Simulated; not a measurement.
Theory: DFT PBE, scalar-relativistic, plane waves, PAW. All cells share a 420 eV cutoff and Γ-centred k meshes spaced at most about 0.3 Å⁻¹ (2π included). No spin polarisation.

Formation energies are uncorrected and refer to the elements' standard structures at the same level.

All energies are static (0 K, no zero-point motion). Spin–orbit coupling, which can matter for Te, is left out. Kohn–Sham gaps at this level usually fall short of measured ones. The missing spin–orbit coupling can work the other way here. The reference forms of Se and Te are held partly by dispersion forces, which this level lacks.

The competitors are the elements and 10 reference phases of this chemical system (from databases or known types, among them Cd2TeSe, Cd4Te3Se, Cd4TeSe3, CdSe, CdSe2, CdTe, CdTe2, Te3Se), relaxed at the same level; other known phases may be missing.

**Question.** Suggest a crystal containing Cd, Te and Se that lies within 0.1 eV/atom of the hull of database phases or under it, with a gap near 0.3 eV.

**Answer.** Cd4Te3Se, space group Amm2 (No. 38), at -0.495 eV/atom against the elements, with a gap of 0.33 eV on its mesh. Cd on a site of symmetry m has 1 Se at 2.72 Å and 3 Te at 2.85–2.86 Å; Cd on a site of symmetry mm2 is surrounded by 2 Se at 2.75 Å and 2 Te at 2.88 Å; around Te on a site of symmetry mm2 lie 4 Cd at 2.83–2.86 Å; Se has 4 Cd at 2.72–2.75 Å; 2 more sites not described.

```
CELL_PARAMETERS angstrom
4.60967 0.00000 0.00000
0.00000 4.60886 6.50603
0.00000 -4.60886 6.50603
ATOMIC_POSITIONS crystal
Cd 0.00000 0.48524 0.00619
Cd 0.00000 0.00619 0.48524
Cd 0.50000 0.00863 0.00863
Cd 0.50000 0.49970 0.49970
Te 0.00000 0.62631 0.62631
Te 0.50000 0.62628 0.12354
Te 0.50000 0.12354 0.62628
Se 0.00000 0.12410 0.12410
```

The lowest competing mixture:

```
phase      space group             source  share of atoms  ΔE_f (eV/atom)
 CdSe  F-43m (No. 216)  Materials Project          0.2500          -0.633
 CdTe  F-43m (No. 216)                COD          0.7500          -0.464
```

The candidate lies 11 meV/atom above it (12 meV/atom from unrounded values). The candidate matches no cell in the subsets of the Crystallography Open Database and the Materials Project at hand. That margin is within the range where metastable phases are often made. Whether it is a true minimum wasn't tested by phonons. Other answers may fit too; this one was computed.
